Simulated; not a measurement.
Zincblende CaSe, relaxed with r2SCAN in a plane-wave code. Space group F-43m (No. 216), cubic; a = 6.559 Å in the conventional setting, 35.27 Å³ an atom. Around Ca lie 4 Se at 2.84 Å; around Se lie 4 Ca at 2.84 Å.

The axes x, y and z are those of this cell:
```xyz
2
Lattice="0.0000 3.2796 3.2796 3.2796 0.0000 3.2796 3.2796 3.2796 0.0000" Properties=species:S:1:pos:R:3 pbc="T T T"
Ca    0.0000    0.0000    0.0000
Se    1.6398    1.6398    1.6398
```

Unstrained: PBE gives an indirect gap of 3.202 eV, from Γ–K (0.72 of the way from Γ) to Γ; the least direct gap is 3.300 eV at Γ. The r2SCAN gap is indirect, 3.698 eV (Γ–K (0.72 of the way from Γ) to Γ), below the direct gap of 3.790 eV at Γ. HSE06 gives an indirect gap of 4.091 eV, from Γ–K (0.67 of the way from Γ) to Γ; the least direct gap is 4.174 eV at Γ. Meshes: PBE 6×6×6, r2SCAN 6×6×6, HSE06 4×4×4. Strains are changes of length per length. After each strain the atoms were relaxed again with r2SCAN within the symmetry that the strain leaves, so tilts or polar shifts that break it weren't tested; points keep the names that they have in the unstrained zone. No spin polarisation. The prototype was imposed, so other structures may be more stable.

(1) Apply uniaxial -0.49 % along z, other directions held. How far does the gap move, against the unstrained cell?

(2) Apply uniaxial -2.66 % along [111], other directions held. How far does the gap move, against the unstrained cell?

(3) Estimate what biaxial +4.04 % in x and y, z held does to the gap.

## Answers

(1) PBE: the gap goes from 3.202 to 3.214 eV (+0.012 eV). r2SCAN: the gap goes from 3.698 to 3.710 eV (+0.012 eV). The r2SCAN energy rises by 0.1 meV an atom.

(2) PBE: the gap goes from 3.202 to 3.248 eV (+0.046 eV); the edges go from Γ–K (0.72) → Γ to Γ–K (0.78) → Γ. r2SCAN: the gap goes from 3.698 to 3.749 eV (+0.051 eV); the edges go from Γ–K (0.72) → Γ to Γ–K (0.78) → Γ. The r2SCAN energy rises by 3.8 meV an atom.

(3) PBE: the gap goes from 3.202 to 2.922 eV (-0.280 eV); the edges go from Γ–K (0.72) → Γ to L → Γ. r2SCAN: the gap goes from 3.698 to 3.396 eV (-0.302 eV); the edges go from Γ–K (0.72) → Γ to L → Γ. The r2SCAN energy rises by 24.2 meV an atom.

The runs are scalar-relativistic, without spin-orbit coupling.

Where an edge lies off the special points, it is a point of the mesh or the k point where a search put PBE's edge or least direct gap, reused for the other functionals, whose own edges may lie a little apart.

The meshes of the hybrids are coarse, so their gaps aren't converged to the digits shown.

Wall-clock times with 2 atoms in the input: PBE single point (4 runs), 1 to 1.6 s each; r2SCAN single point (4 runs), 2.2 to 3.1 s each; HSE06 single point, 17 s. They ran on 4 threads of Arm Neoverse V1 (where recorded). Launch command of the longest: `dft run input.yaml --threads 4 --pin off --max-ram 4608MiB --backend cpu --events-out ev --progress --plain --runs-dir out`. The times give a sense of scale, and aren't a controlled comparison. Some hosts were shared, and the program was a development build.
